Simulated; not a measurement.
**Polymorphs of InGaN₂**

Computed with DFT PBE, scalar-relativistic, plane waves, PAW. All cells share a 420 eV cutoff and Γ-centred k meshes spaced at most about 0.3 Å⁻¹ (about 0.25 or finer for metals, 2π included). Spin is collinear in cells that carry moments; the others ran without spin or lost their moments.

The zero of energy is the elements' standard structures at the same level (N₂ as a molecule); no fitted shifts are applied.

Temperature and zero-point effects are left out. The comparison covers the computed candidates alone. Weakly bound directions are ill-defined at this level, which has no dispersion term (P4/mmm at 40.7 Å³/atom, I4/mmm), and this can change margins and order among such cells. Kohn–Sham gaps at this level usually fall short of measured ones. The zero gap of P4/mmm at 11.6 Å³/atom, R-3m at 15.4 Å³/atom, P-6m2, Fd-3m, P6/mmm at 17.8 Å³/atom may come from the functional, which often closes small gaps. The magnetic state reached may not be the lowest.

Invented guesses and database cells were relaxed alike, and ends that match in structure, energy and magnetic state were merged. ΔE counts from the first row. Coordination counts N atoms around Ga and In (those within 1.25 times the shortest such distance or 1.15 times the sum of covalent radii, 1.27 where that leaves under three; a plus sign parts nearer from farther groups; the shortest distance is added where it exceeds 1.18 times the sum of covalent radii). The ends were matched against large subsets of the Crystallography Open Database and the Materials Project, so a missing match doesn't prove that a structure is unreported.

```csv
#,reached from,type and space group,atoms,Å³/atom,coordination,ΔE (meV/atom),gap on mesh (eV),moments,in databases
1,"a relaxed cell, shaken at random and relaxed again","chalcopyrite, I-42d (No. 122)",8,13.7,"In 4, Ga 4",0,0.32,none,no match
2,In and Ga ordered on zinc blende sites,P-4m2 (No. 115),4,13.8,"In 4, Ga 4",25,0.19,none,no match
3,a Materials Project cell,P3m1 (No. 156),4,13.9,"In 4, Ga 4",45,0.22,none,Materials Project
4,In and Ga ordered on zinc blende sites,R3m (No. 160),4,13.9,"In 4, Ga 4",51,0.11,none,no match
5,In and Ga ordered on rock salt sites,R-3m (No. 166),4,11.4,"In 6, Ga 6",372,0.45,none,no match
6,random cell,P4/mmm (No. 123),4,40.7,"In 2+2 from 4.5 Å, Ga 8+8 from 5.4 Å",387,0.00,none,no match
7,In and Ga ordered on rock salt sites,P4/mmm (No. 123),4,11.6,"In 6, Ga 6",428,0.00,none,no match
8,random cell,R-3m (No. 166),4,15.4,"In 6, Ga 2",503,0.00,none,no match
9,ScAgSe2 type (P-3m1),P-3m1 (No. 164),4,11.7,"In 6, Ga 6",518,0.00,none,no match
10,TaPbSe2 type (P-6m2),P-6m2 (No. 187),4,13.8,"In 2, Ga 6",877,0.00,none,no match
11,CsCoO2 type (Fd-3m),Fd-3m (No. 227),8,20.2,"In 12 from 3.6 Å, Ga 4",1218,0.00,"parallel, 0.8 μB",no match
12,random cell,I4/mmm (No. 139),4,42.8,"In 2, Ga 2",1332,0.52,none,no match
13,TiAgHg2 type (P4/mmm),P4/mmm (No. 123),4,11.9,"In 8, Ga 8 from 2.5 Å",1387,0.00,none,no match
14,random cell,P6/mmm (No. 191),4,17.8,"In 12 from 3.7 Å, Ga 6",1745,0.00,none,no match
15,random cell,P6/mmm (No. 191),4,19.6,"In 6, Ga 12 from 3.7 Å",1977,0.00,none,no match
```

The lowest: Space group I-42d (No. 122), tetragonal, a = 4.818 Å, c = 9.477 Å. In is surrounded by 4 N at 2.18 Å; Ga has 4 N at 1.98 Å; around N lie 2 Ga at 1.98 Å and 2 In at 2.18 Å. Its energy over the elements is −0.133 eV/atom. Whether it is stable depends on the other phases of the system, which aren't compared here. It is an invented cell; the lowest one relaxed from a database has In and Ga ordered on wurtzite sites, space group P3m1 (No. 156) and lies 45 meV/atom higher.

```yaml
crystal:
  lattice:
    - [-2.40899, 2.40899, 4.73854]
    - [2.40899, -2.40899, 4.73854]
    - [2.40899, 2.40899, -4.73854]
  atoms:
    - { symbol: In, position: [0.50000, 0.50000, 0.00000] }
    - { symbol: In, position: [0.25000, 0.75000, 0.50000] }
    - { symbol: Ga, position: [0.00000, 0.00000, 0.00000] }
    - { symbol: Ga, position: [0.75000, 0.25000, 0.50000] }
    - { symbol: N, position: [0.87500, 0.33943, 0.96443] }
    - { symbol: N, position: [0.37500, 0.91057, 0.03557] }
    - { symbol: N, position: [0.66057, 0.62500, 0.53557] }
    - { symbol: N, position: [0.08943, 0.12500, 0.46443] }
```

The second: Space group P-4m2 (No. 115), tetragonal, a = 3.377 Å, c = 4.839 Å. In is surrounded by 4 N at 2.16 Å; Ga is surrounded by 4 N at 2.00 Å; N is surrounded by 2 Ga at 2.00 Å and 2 In at 2.16 Å. Counting N atoms around Ga and In, the first and the second both have In 4, Ga 4. Shaken at random and relaxed again, row 1 came back. Shaken at random and relaxed again, row 12 falls into row 1, 1.33 eV/atom lower, so it is a saddle point or a shallow minimum. Shaken at random and relaxed again, row 2 came back. Shaken at random and relaxed again, row 3 came back. Shaken at random and relaxed again, row 4 came back. Cells without such a test can be saddle points.

```xyz
4
Lattice="3.3770 0.0000 0.0000 0.0000 3.3770 0.0000 0.0000 0.0000 4.8390" Properties=species:S:1:pos:R:3 pbc="T T T"
In    0.0000    0.0000    0.0000
Ga    1.6885    1.6885    2.4195
N     1.6885    0.0000    1.3520
N     0.0000    1.6885    3.4870
```

Some types were kept out of the candidates beforehand, so the set may lack a known form.
